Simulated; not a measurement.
Crystal: ZrO, rock salt type, 2 atoms in the cell.

The calculation used r²SCAN, plane waves, PAW datasets (generated hard set) in a development build.

Cutoff 700 eV; k-mesh 13×13×13 Γ-centred; Fermi–Dirac smearing of 0.1 eV; no spin polarisation.

```json
{"V (Å³/atom)": "11.170", "a (Å)": "4.4708", "E − E(min) (meV/atom)": "40.61", "P (GPa)": "17.53"}
{"V (Å³/atom)": "11.535", "a (Å)": "4.5189", "E − E(min) (meV/atom)": "11.13", "P (GPa)": "8.68"}
{"V (Å³/atom)": "11.899", "a (Å)": "4.5659", "E − E(min) (meV/atom)": "0.00", "P (GPa)": "1.33"}
{"V (Å³/atom)": "12.263", "a (Å)": "4.6121", "E − E(min) (meV/atom)": "4.27", "P (GPa)": "-4.91"}
{"V (Å³/atom)": "12.627", "a (Å)": "4.6573", "E − E(min) (meV/atom)": "21.56", "P (GPa)": "-10.13"}
```

(1) Fit a third-order Birch–Murnaghan equation of state to the energies.

Results:

(1) V₀ = 11.971 Å³/atom (a₀ = 4.575 Å), B₀ = 215 GPa, B₀′ = 4.63.

The stress includes the program's correction for the finite plane-wave basis.

This cubic structure is a model: it isn't the usual form of the substance at ambient conditions, and such phases are metastable or hypothetical. Potentials made with PBE were used with another functional.
